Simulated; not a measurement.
Level of theory: DFT PBE, scalar-relativistic, plane waves, PAW. Settings of the last relaxation (12-atom cell): 420 eV, 12×12×2 k points, Gaussian smearing of 0.02 eV, no spin polarisation.

Formation energies are uncorrected and count from the elements' standard states at the same level.

Q: Propose a candidate for a trigonal semiconductor that holds Si and 2 more elements, with a gap near 1.2 eV, a formation energy near −0.09 eV/atom and a density near 3.66 g/cm³, in a cell of 12 atoms. Its symmetry should be P3m1 (No. 156).

A: Si5GeC6, space group P3m1 (No. 156). Si on its first site has 4 C at 1.90–1.91 Å; around Si on its second site lie 4 C at 1.90–1.91 Å; around Ge lie 4 C at 1.94–2.00 Å; C on its first site is surrounded by 4 Si at 1.90–1.91 Å; 8 more sites not described.

```cif
data_structure
_symmetry_space_group_name_H-M 'P 1'
_symmetry_Int_Tables_number 1
_cell_length_a 3.1238
_cell_length_b 3.1238
_cell_length_c 15.3094
_cell_angle_alpha 90.000
_cell_angle_beta 90.000
_cell_angle_gamma 120.000
_cell_volume 129.38
loop_
_atom_site_label
_atom_site_type_symbol
_atom_site_fract_x
_atom_site_fract_y
_atom_site_fract_z
_atom_site_occupancy
Si1 Si 0.00000 0.00000 0.87344 1
Si2 Si 0.33333 0.66667 0.70854 1
Si3 Si 0.66667 0.33333 0.54364 1
Si4 Si 0.00000 0.00000 0.37868 1
Si5 Si 0.66667 0.33333 0.03819 1
Ge1 Ge 0.33333 0.66667 0.20770 1
C1 C 0.00000 0.00000 0.99743 1
C2 C 0.33333 0.66667 0.83251 1
C3 C 0.66667 0.33333 0.66761 1
C4 C 0.00000 0.00000 0.50270 1
C5 C 0.33333 0.66667 0.33850 1
C6 C 0.66667 0.33333 0.16105 1
```

The volume per atom is 10.78 Å³, the density is 3.66 g/cm³ and the energy over the elements is −0.085 eV/atom. The gap on the 12×12×2 mesh of the 12-atom cell is 1.19 eV.

It was reached by relaxing an invented guess, and it needn't be the stable form of this composition. Other answers may fit too; this one was computed.

Kohn–Sham gaps at this level usually fall short of measured ones. The reference form of C is held partly by dispersion forces, which this level lacks. A structure relaxed within its symmetry needn't be a true minimum.

Wall-clock times with 12 atoms in the input, where recorded: PBE single point, 8.4 s; PBE cell relaxation (2 runs), 66 s to 2.6 min each. They ran on one thread of AMD EPYC (Zen 3). Launch command: `dft run input.yaml --threads 1 --pin off --max-ram 2560MiB --backend cpu --events-out ev --progress --plain --runs-dir out`. This isn't a like-for-like benchmark. The hosts were shared, so the times are rough. The program was a development build.
